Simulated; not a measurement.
# Two states of MnAs

```
CELL_PARAMETERS angstrom
5.13679 2.56839 2.56839
2.56839 5.13679 2.56839
2.56839 2.56839 5.13679
ATOMIC_POSITIONS crystal
Mn 0.00000 0.00000 0.00000
Mn 0.50000 0.50000 0.50000
As 0.25000 0.25000 0.25000
As 0.75000 0.75000 0.75000
```

Single point with PBE, with U_eff = 5.55 eV on Mn d (all-electron-ortho-atomic projectors). Cutoff 420 eV, PAW datasets, 6×6×6 Γ-centred k mesh, fermi-dirac filling (width 0.1 eV).

State A: Mn1 up, Mn2 down (collinear spin). State B: Mn1 up, Mn2 up (collinear spin).

**Question.** Compare the two self-consistent states.

**Answer.** State B is lower by 198.6 meV an atom at zero smearing; in free energy at this smearing B lies -192.9 meV an atom from A.

```csv
state,free energy (meV/atom),largest moment in a small sphere (μB),net moment (μB/cell),gap on mesh (eV),pressure (GPa),largest force (eV/Å)
A,192.9,4.20,0.00,metal,18.7,0.00
B,0.0,4.20,8.11,metal,16.6,0.00
```

Origin: a known structure type with other elements, at an estimated volume, so it need not be a known compound. Caveats: the k mesh is coarse if the cell is a metal; atoms or cell far from equilibrium.

Cost: of two timed runs behind this (inputs of 4 atoms), the shorter took 54 s of wall time and the longer 62 s, on one thread (processor not recorded). The program was a development build.
